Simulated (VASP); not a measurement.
Write the native input for VASP 6.6.1 that does the following.

* Task: band structure
* Functional: HSE06
* Potentials or basis: VASP PAW PBE potentials, release 64 (Al, As)
* Cutoff: 520 eV
* k mesh: 5 × 4 × 5
* Occupations: gaussian, width 0.02 eV
* Spin: no spin polarisation
* Grid for exact exchange (PRECFOCK): Normal
* Screening parameter: 0.2 1/A
* Further INCAR settings: ALGO = Normal; EDIFF = 1e-06

AlAs:

```xyz
4
Lattice="4.0134 0.0000 0.0000 0.0000 5.6758 0.0000 0.0000 0.0000 4.1519" Properties=species:S:1:pos:R:3 pbc="T T T"
Al    0.0000    0.0000    4.1519
Al    2.0067    2.8379    2.0759
As    4.0134    1.4190    2.0759
As    2.0067    4.2569    0.0000
```

The cell was built by a generator and isn't the measured one.

These files were run (other wordings do the same):

POSCAR

```
AlAs                                    
1.0
    4.0133978000      0.0000000000      0.0000000000
    0.0000000000      5.6758016000      0.0000000000
    0.0000000000      0.0000000000      4.1518782203
  Al              As            
     2     2
Direct
     0.0000000000000000    0.0000000000000000    1.0000000000000000
     0.5000000000000000    0.5000000000000000    0.5000000000000000
     1.0000000000000000    0.2500000000000000    0.5000000000000000
     0.5000000000000000    0.7500000000000000    0.0000000000000000
```

INCAR.step1

```
SYSTEM = AlAs
  PREC = Accurate
  ENCUT = 520
  EDIFF = 1E-5
  ISMEAR = 0
  SIGMA = 0.02
  LREAL = .False.
  LASPH = .True.
  NELM = 60
  ALGO = Normal
  ISIF = 2
  LWAVE = .True.
  LCHARG = .False.
  GGA = PE
  KPAR = 4
```

INCAR.step2

```
SYSTEM = AlAs
  PREC = Accurate
  ENCUT = 520
  EDIFF = 1E-6
  ISMEAR = 0
  SIGMA = 0.02
  LREAL = .False.
  LASPH = .True.
  NELM = 60
  ALGO = Normal
  ISIF = 2
  LWAVE = .False.
  LCHARG = .False.
  GGA = PE
  LHFCALC = .True.
  HFSCREEN = 0.2
  PRECFOCK = Normal
  ISTART = 1
  KPAR = 4
```

KPOINTS

```
Automatic mesh
0
Gamma
  5 4 5
  0 0 0
```

KPOINTS_OPT

```
path GXMGZRAZ,XR,MA
8
line-mode
reciprocal
 0.0000000000  0.0000000000  0.0000000000  G
 0.0000000000  0.0000000000 -0.5000000000  X

 0.0000000000  0.0000000000 -0.5000000000  X
-0.5000000000  0.0000000000 -0.5000000000  M

-0.5000000000  0.0000000000 -0.5000000000  M
 0.0000000000  0.0000000000  0.0000000000  G

 0.0000000000  0.0000000000  0.0000000000  G
 0.0000000000 -0.5000000000  0.0000000000  Z

 0.0000000000 -0.5000000000  0.0000000000  Z
 0.0000000000 -0.5000000000 -0.5000000000  R

 0.0000000000 -0.5000000000 -0.5000000000  R
-0.5000000000 -0.5000000000 -0.5000000000  A

-0.5000000000 -0.5000000000 -0.5000000000  A
 0.0000000000 -0.5000000000  0.0000000000  Z

 0.0000000000  0.0000000000 -0.5000000000  X
 0.0000000000 -0.5000000000 -0.5000000000  R

-0.5000000000  0.0000000000 -0.5000000000  M
-0.5000000000 -0.5000000000 -0.5000000000  A
```

Potentials or basis: VASP PAW PBE potentials, release 64 (Al, As).

Run with:

```sh
$ cat potpaw_PBE.64/Al/POTCAR potpaw_PBE.64/As/POTCAR > POTCAR
$ cp INCAR.step1 INCAR
$ mpirun -np 4 vasp_std > vasp.out
$ cp INCAR.step2 INCAR
$ mpirun -np 4 vasp_std > vasp.out
```

It gave:

```
Pressure                : -2.3 GPa
Largest force           : 0.223 eV/Å
Band gap on the k mesh  : 2.03 eV
Band gap along the path : 2.03 eV
```

Caveat: the PAW data sets were made with another functional, which shifts forces and pressure a little.

Run time: 11 min on 4 MPI ranks on Intel(R) Xeon(R) 6975P-C (Granite Rapids), on a shared host, peak memory 0.39 GiB a rank.
